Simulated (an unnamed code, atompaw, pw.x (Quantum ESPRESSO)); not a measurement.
## Equation-of-state test of one PAW (atompaw) potential (rhenium)

Re, PAW, made with atompaw 4.2.0.5 (PBEsol, scalar-relativistic). Core [Xe] 4f14, reference 5d5 6s2 6p0. Waves: 6s (bound): rc 3.00 bohr; 6s channel at 4.4 Ry: rc 2.10 bohr; 6p (bound, empty): rc 3.00 bohr; 6p channel at 2.5 Ry: rc 3.00 bohr; 5d (bound): rc 3.00 bohr; 5d channel at 1.8 Ry: rc 3.00 bohr. Local part: bessel scheme, radius 2.90 bohr. Core correction: smooth core density matched at 2.05 bohr. Augmentation charge: sinc compensation charge, radius 2.95 bohr; PAW radius 3.00 bohr; waves and projectors: custom polynom gramschmidtortho.

Atomic tests: cutoffs needed: 10 Ry and 18 Ry (the cutoffs (Ry, on a coarse ladder) from which the occupation-weighted sum of valence levels, in a spherical-Bessel basis at the reference potential, stays within 10 and 1 mRy of its value at 400 Ry); ghost test: no extra level below or beside the all-electron valence levels (s, p, d, f tested) (spherical-Bessel basis up to 400 Ry, 20 bohr box); lowest eigenvalue of the overlap operator: 0.16 (p channel).

Crystal test: bcc Re in pw.x 7.5, no spin, 15³ k-points, Fermi–Dirac smearing 0.01 Ry, cutoffs 40/400 Ry. The lattice is a test structure that the element need not adopt, and mesh and smearing are coarse.

pw.x input:

```
&control
  calculation='scf', prefix='x', pseudo_dir='./', outdir='./tmp', tstress=.true., disk_io='low'
/
&system
  ibrav=0, nat=1, ntyp=1, ecutwfc=40, ecutrho=400, nbnd=11,
  occupations='smearing', smearing='fd', degauss=0.01
/
&electrons
  conv_thr=1e-09, mixing_beta=0.4, electron_maxstep=70
/
ATOMIC_SPECIES
Re 1.0 Re.UPF
CELL_PARAMETERS angstrom
  -1.54241875 1.54241875 1.54241875
  1.54241875 -1.54241875 1.54241875
  1.54241875 1.54241875 -1.54241875
ATOMIC_POSITIONS crystal
Re 0.0000 0.0000 0.0000
K_POINTS automatic
15 15 15 0 0 0
```

```bash
pw.x < Re.scf.in > Re.scf.out
```

How does the run end?

It converges; the pressure is 20.95 GPa against 0.85 GPa from all-electron LAPW. The largest radius (3.00 bohr) exceeds half the bond length (2.52 bohr), so the spheres overlap, which is one possible source of error among others. This is a poor potential for the solid. The log shows:

```
     scf convergence threshold =      1.0E-09
     Exchange-correlation= SLA PW PSX PSC
     number of k points=   120  Fermi-Dirac smearing, width (Ry)=  0.0100
     iteration #  1     ecut=    40.00 Ry     beta= 0.40
     total energy              =    -665.95424628 Ry
     estimated scf accuracy    <       0.00969006 Ry
     iteration #  2     ecut=    40.00 Ry     beta= 0.40
     total energy              =    -665.96401461 Ry
     estimated scf accuracy    <       0.00440995 Ry
     iteration #  3     ecut=    40.00 Ry     beta= 0.40
     total energy              =    -665.96518855 Ry
     estimated scf accuracy    <       0.00009246 Ry
     iteration #  4     ecut=    40.00 Ry     beta= 0.40
     total energy              =    -665.96516341 Ry
     estimated scf accuracy    <       0.00028582 Ry
     [... 2 iterations left out ...]
     iteration #  7     ecut=    40.00 Ry     beta= 0.40
     total energy              =    -665.96519078 Ry
     estimated scf accuracy    <          3.4E-09 Ry
     iteration #  8     ecut=    40.00 Ry     beta= 0.40
     c_bands:  5 eigenvalues not converged
     total energy              =    -665.96519141 Ry
     estimated scf accuracy    <       0.00000001 Ry
     iteration #  9     ecut=    40.00 Ry     beta= 0.40
     total energy              =    -665.96519141 Ry
     estimated scf accuracy    <       0.00000003 Ry
     iteration # 10     ecut=    40.00 Ry     beta= 0.40
     the Fermi energy is    18.8066 ev
!    total energy              =    -665.96519143 Ry
     estimated scf accuracy    <          8.7E-11 Ry
     smearing contrib. (-TS)   =      -0.00519932 Ry
     The total energy is F=E-TS. E is the sum of the following terms:
     one-electron contribution =      15.71148482 Ry
     hartree contribution      =       0.25917125 Ry
     xc contribution           =      -9.24791118 Ry
     ewald contribution        =     -30.58967318 Ry
     one-center paw contrib.   =    -642.09306382 Ry
     convergence has been achieved in  10 iterations
          total   stress  (Ry/bohr**3)                   (kbar)     P=      209.49
```

Run time: one of the runs behind this, made with atompaw, took 8.5 s on one thread of Intel Xeon Platinum 8488C. The command was `atompaw < Re.input > Re.log`. The machine was shared with other jobs, which can slow a run.
